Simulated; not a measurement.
# GeTe: how the settings move a single-point run

How sensitive is a single-point run of GeTe to its settings? A reference run comes first, then one run with altered input.

Method: reference: DFT, r2SCAN, all-electron PAW with datasets made for the crystal, scalar-relativistic.

## 1. The structure to begin with

Symmetry: R3m, No. 160, trigonal system. The conventional cell has a = 5.212 Å, b = 5.212 Å, c = 8.962 Å, α = 90.00°, β = 90.00°, γ = 120.00°. Around Ge (site symmetry 3m) lie 4 Te at 2.82 to 3.01 Å. Around Te (site symmetry 3m) lie 4 Ge at 2.82 to 3.01 Å.

Structure file:

```
Ge Te
1.0
     2.60599    1.50457    2.98732
    -2.60599    1.50457    2.98732
     0.00000   -3.00914    2.98732
Ge Te
1 1
Direct
  0.15745 0.15745 0.15745
  0.84255 0.84255 0.84255
```

## 2. Reference

Input file input.yaml:

```yaml
crystal:
  lattice:
    - [2.6059894849, 1.5045687306, 2.9873205806]
    - [-2.6059894849, 1.5045687306, 2.9873205806]
    - [0.0, -3.0091374612, 2.9873205806]
  atoms:
    - { symbol: Ge, position: [0.157451, 0.157451, 0.157451] }
    - { symbol: Te, position: [0.842549, 0.842549, 0.842549] }
kpoints:
  mp_grid: { grid: [7, 7, 7] }
scf:
  occupations: { method: fermi_dirac, width: 0.01 }
hamiltonian:
  xc: r2scan
  pseudopotentials: { kind: all_electron, datasets: crystal }
output:
  forces: true
  stress: true
  eigenvalues: true
  efg: { contact_densities: true }
```

Started as:

```sh
$ dft run input.yaml --threads 1 --pin off --max-ram 2048MiB --backend cpu --events-out ev --progress --plain --runs-dir out
```

## 3. Variant: occupations.method tetrahedron, mixing.algorithm msr1, mixing.beta 0.1, width left to its default

Edit input.yaml of step 2 so:

```diff
@@ -11,3 +11,4 @@
 scf:
-  occupations: { method: fermi_dirac, width: 0.01 }
+  occupations: { method: tetrahedron }
+  mixing: { algorithm: msr1, beta: 0.1 }
 hamiltonian:
```

Before running it: what results should come out? Wanted: for each run, ending; energy change; pressure; gap; force.

As calculated:

| run | ending | energy change | pressure (GPa) | gap (eV) | force (eV/Å) | cycles | time |
| --- | --- | --- | --- | --- | --- | --- | --- |
| reference | converged | 0 | -2.8 | 1.14 | 0.31 | 10 | 14 s |
| 1: occupations.method tetrahedron, mixing.algorithm msr1, mixing.beta 0.1, width left to its default | converged | 0.0 meV/atom (σ→0) | -2.8 | 1.14 | 0.31 | 10 | 14 s |

Residual by cycle in the longest SCF loop of each run; runs are numbered as in the table. The quantity is the density residual dr2, in eV.

| cycle | reference | run 1 |
| --- | --- | --- |
| 1 | 0.216 | 0.216 |
| 2 | 0.0473 | 0.155 |
| 3 | 0.242 | 0.0362 |
| 4 | 6.0e-4 | 0.00173 |
| 5 | 3.1e-5 | 7.1e-5 |
| 6 | 1.7e-5 | 5.3e-5 |
| 7 | 2.2e-5 | 1.7e-6 |
| 8 | 3.6e-6 | 1.6e-6 |
| 9 | 6.5e-7 | 7.9e-8 |
| 10 | 3.2e-9 | 2.5e-9 |

Changing the smearing and mixing hardly moves the energy: 0.0 meV/atom. Cost: the same number of cycles. The gap of the sound run lacks spin-orbit coupling.

Cost: two timed runs behind this (inputs of 2 atoms) needed 14 s of wall time each, on one thread of Intel Xeon 6975P-C (Granite Rapids). The hosts were shared, and the program was a development build.
